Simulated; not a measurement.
# Mg₅O: a bulk modulus from differences

The structure comes from a proposed guess, relaxed at this level; another structure or a mixture of phases may lie lower.

Method: DFT PBE, scalar-relativistic, plane waves, PAW. The final run on the 12-atom cell used 420 eV, a Γ-centred 12×12×2 mesh, 0.10 eV smearing and no spin polarisation.

Space group P-3m1 (No. 164). a = 3.126 Å, b = 3.126 Å, c = 25.874 Å, α = 90.00°, β = 90.00°, γ = 120.00°
```tsv
atom	site	symmetry	x	y	z
Mg	1a	-3m.	0.0000	0.0000	0.0000
Mg	2d	3m.	0.6667	0.3333	0.9049
Mg	2d	3m.	0.3333	0.6667	0.8044
Mg	2c	3m.	0.0000	0.0000	0.7028
Mg	1b	-3m.	0.0000	0.0000	0.5000
Mg	2d	3m.	0.6667	0.3333	0.6017
O	2d	3m.	0.6667	0.3333	0.0469
```

The cell was set to several volumes, with shape and atoms relaxed at each where symmetry leaves them free. Pressure is positive in compression, and energies count from the lowest row. No row has a gap on its mesh.

```csv
row,V (Å³/atom),P (GPa),ΔE (meV/atom)
1,16.058,8.00,48.2
2,16.606,?,?
3,17.153,3.31,10.6
4,17.701,1.54,2.6
5,18.248,0.01,0.0
6,18.796,-1.33,2.3
7,19.343,-2.48,8.9
8,20.073,-3.74,23.2
```

Task: Find B = −V·ΔP/ΔV from rows 4 and 6 and from rows 1 and 3, and from the two its slope B′ and its value B0 at zero pressure.

Result: Rows 4 and 6 give −(17.701 + 18.796)/2 × (-1.33 − (1.54))/(18.796 − 17.701) = 47.8 GPa at a mean pressure of 0.10 GPa. Rows 1 and 3 give −(16.058 + 17.153)/2 × (3.31 − (8.00))/(17.153 − 16.058) = 71.1 GPa at a mean pressure of 5.66 GPa. So B′ = (71.1 − 47.8)/(5.66 − (0.10)) = 4.19 and B0 = 47.8 − 4.19 × (0.10) = 47.4 GPa. A third-order Birch–Murnaghan fit to all the energies gives B0 = 47.6 GPa and B′ = 4.2.

Task: Estimate the pressure and energy of row 2.

Result: From row 5, V0 = 18.248 × (1 + (0.01)/47.4) = 18.252 Å³/atom. Murnaghan's form P = (B0/B′)·[(V0/V)^B′ − 1] gives (47.4/4.19) × [(18.252/16.606)^4.19 − 1] = 5.50 GPa; the computed pressure is 5.46 GPa, so the estimate is off by +0.04 GPa. The work of compression from row 3, with the mean of the two pressures, gives ΔE = 10.6 + (5.50 + 3.31)/2 × (17.153 − 16.606)/160.2 × 1000 = 25.6 meV/atom (1 eV/Å³ = 160.2 GPa); the computed value is 25.4 meV/atom.

All volumes keep the k mesh of the relaxed cell. A later test with randomly moved atoms came back to the same energy, though modes that don't fit the test's cell weren't probed.

Wall time of the runs with 12 atoms in the input, where recorded: PBE cell relaxation (2 runs), 12 to 58 s each; PBE fixed-volume relaxation (7 runs), 49 to 74 s each. They ran on one thread of Intel Xeon 6975P-C (Granite Rapids). Launch command: `dft run input.yaml --threads 1 --pin off --max-ram 2560MiB --backend cpu --events-out ev --progress --plain --runs-dir out`. The times give a sense of scale, and aren't a controlled comparison. The hosts were shared, and the program was a development build.
